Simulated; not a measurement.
Free-standing sheet of LaTeCl, relaxed with PBE+D3(BJ):

```yaml
crystal:
  lattice:
    - [4.48407, 0.00000, 0.00000]
    - [-2.24204, 3.88332, 0.00000]
    - [0.00000, 0.00000, 32.00000]
  periodic: [true, true, false]
  atoms:
    - { symbol: La, position: [0.00000, 0.00000, 0.49806] }
    - { symbol: Te, position: [0.33333, 0.66667, 0.55127] }
    - { symbol: Cl, position: [0.66667, 0.33333, 0.45067] }
```

All runs: unnamed code, plane waves and PAW. First level: PBE+D3(BJ), scalar-relativistic. Plane waves to 420 eV, a k mesh through Γ of 9×9×1 on the computed 3-atom cell and Gaussian smearing (0.02 eV); no spin polarisation. No periodic images along c.

| Property | Result |
| --- | --- |
| Band gap on the sampled k points | 2.36 eV |
| Least direct gap | 2.48 eV |
| Ionisation potential from the Kohn-Sham band edge | 6.47 eV (top face), 5.17 eV (bottom face) |
| Electron affinity from the Kohn-Sham band edge | 4.11 eV (top face), 2.81 eV (bottom face) |

Q: What does PBE+D3(BJ) with spin-orbit coupling give at the same atoms (9×9×1 mesh, 420 eV)?

A: Band gap on the sampled k points 2.17 eV; least direct gap 2.34 eV; ionisation potential from the Kohn-Sham band edge 6.26 eV (top face), 4.98 eV (bottom face); electron affinity from the Kohn-Sham band edge 4.09 eV (top face), 2.81 eV (bottom face).

Empty f levels come out too low without a Hubbard U and can form the conduction band's edge or flat bands above it. The sheet is a generated trial structure of the 1T type, which may not exist.

Spin-orbit coupling narrows the gap by 0.19 eV: against the vacuum the valence top moves by +0.21 eV and the conduction bottom by +0.01 eV.

Wall times with 3 atoms in the input: PBE+D3(BJ) single point, 54 s; PBE+D3(BJ) single point with spin-orbit coupling, 2.8 min. They ran on 2 threads of Arm Neoverse V1. Launch command: `dft run input.yaml --threads 2 --pin off --max-ram 5632MiB --backend cpu --events-out ev --progress --plain --runs-dir out`. Each time covers all that its run computed. The hosts were shared with other jobs. The program was a development build.
